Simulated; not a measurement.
All numbers below come from DFT PBE, scalar-relativistic, plane waves, PAW. Settings: cutoff 420 eV, Γ-centred meshes spaced at most about 0.3 Å⁻¹, and about 0.25 Å⁻¹ or finer for metals (2π included), Gaussian smearing. No spin polarisation.

These are static total energies at zero pressure.

Task: Order these relaxed structures of Sc5Mo by energy, lowest first, with the energy over the lowest of them.
A.

```xyz
6
Lattice="3.2074 0.0000 0.0000 -1.6037 2.7777 0.0000 0.0000 0.0000 15.1780" Properties=species:S:1:pos:R:3 pbc="T T T"
Sc    1.6037    0.9259   12.9563
Sc    0.0000    0.0000   10.2066
Sc    1.6037    0.9259    7.5890
Sc    0.0000    0.0000    4.9714
Sc    1.6037    0.9259    2.2217
Mo    0.0000    0.0000    0.0000
```

B.

```xyz
6
Lattice="5.5584 0.0000 0.0000 -2.7792 4.8137 0.0000 0.0000 0.0000 4.9467" Properties=species:S:1:pos:R:3 pbc="T T T"
Sc   -1.9088    3.3061    0.0000
Sc    3.8176    0.0000    0.0000
Sc    0.8704    1.5076    0.0000
Sc    2.7792    1.6046    2.4734
Sc    0.0000    3.2091    2.4734
Mo    0.0000    0.0000    2.4734
```

Result: B (0 meV/atom), A (76 meV/atom). Forms: B P-62m; A P-6m2. Counting all near atoms (those within 1.25 times the shortest distance at each site; a plus sign parts nearer from farther groups; a slash parts the counts of unlike sites): B has Sc 12, Mo 12; A has Sc 12/3+9, Mo 6+6. Both come from invented guesses. The lowest form computed isn't among them: it has space group P4/nmm (No. 129), 22.9 Å³/atom and lies 56 meV/atom below the best shown. Even the lowest of the cells shown lies +0.09 eV/atom against the elements.

Cells relaxed within their symmetry can be saddle points. Some types were kept out of the candidates beforehand, so the set may lack a known form.
